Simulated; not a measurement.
Theory: DFT PBE, scalar-relativistic, plane waves, PAW. All cells share a 420 eV cutoff and Γ-centred k meshes spaced about 0.3 Å⁻¹ or finer (0.25 for metals, 2π included). No spin polarisation in the final relaxations.

These are static total energies at zero pressure. All come from trial cells, and lower structures may exist.

Problem. Order these relaxed structures of Hf2ZrGe3 by energy, lowest first, with the energy over the lowest of them.
A. Space group Cmcm (No. 63), orthorhombic, a = 11.366 Å, b = 10.126 Å, c = 3.888 Å. Zr is surrounded by 5 Ge at 2.71–2.78 Å, 2 Ge at 3.03 Å, 2 Zr at 3.48 Å, 4 Hf at 3.48 Å and 2 Hf at 3.79 Å; Hf has 5 Ge at 2.72–2.76 Å, 2 Ge at 3.01 Å, 4 Hf at 3.47–3.49 Å, 2 Zr at 3.48 Å, 3 Hf at 3.79–3.89 Å and 1 Zr at 3.79 Å; Ge on a site of symmetry m is surrounded by 2 Ge at 2.66 Å, 3 Hf at 2.72–2.76 Å, 2 Zr at 2.78 Å, 1 Hf at 3.01 Å and 1 Zr at 3.03 Å; Ge on a site of symmetry m2m is surrounded by 2 Ge at 2.66 Å, 1 Zr at 2.71 Å, 4 Hf at 2.76 Å and 2 Hf at 3.01 Å.
B. Space group P-4m2 (No. 115), tetragonal, a = 3.819 Å, c = 7.857 Å. Around Zr lie 4 Ge at 2.70 Å, 4 Ge at 2.91 Å and 4 Hf at 3.48 Å; around Hf lie 5 Ge at 2.75–2.79 Å, 4 Hf at 3.39 Å, 2 Ge at 3.48 Å and 2 Zr at 3.48 Å; Ge on a site of symmetry 2mm is surrounded by 5 Hf at 2.75–2.79 Å, 2 Ge at 2.91 Å and 2 Zr at 2.91 Å; Ge on a site of symmetry -4m2 is surrounded by 4 Zr at 2.70 Å and 4 Ge at 2.91 Å.

Solution. A (0 meV/atom), B (43 meV/atom). Forms: A Cmcm; B P-4m2. Counting Ge atoms around Hf and Zr (those within 1.25 times the shortest such distance or 1.15 times the sum of covalent radii; a plus sign parts nearer from farther groups): A has Hf 7, Zr 5+2; B has Hf 5, Zr 8.

Spin–orbit coupling, which can matter for Hf, is left out. With atoms moved at random, Cmcm came back. Without a clear test, and held by symmetry: P-4m2.

Some structure types and database cells were kept out of the candidates from the start, so a known form may be missing.

Timing: 4 of the runs behind this (PBE cell relaxation; inputs of 6 to 12 atoms) needed 59 s to 4 min of wall time each, on one thread of Intel Xeon 6975P-C (Granite Rapids). Launch command: `dft run input.yaml --threads 1 --pin off --max-ram 2560MiB --backend cpu --events-out ev --progress --plain --runs-dir out`. The hosts were shared, and the program was a development build.
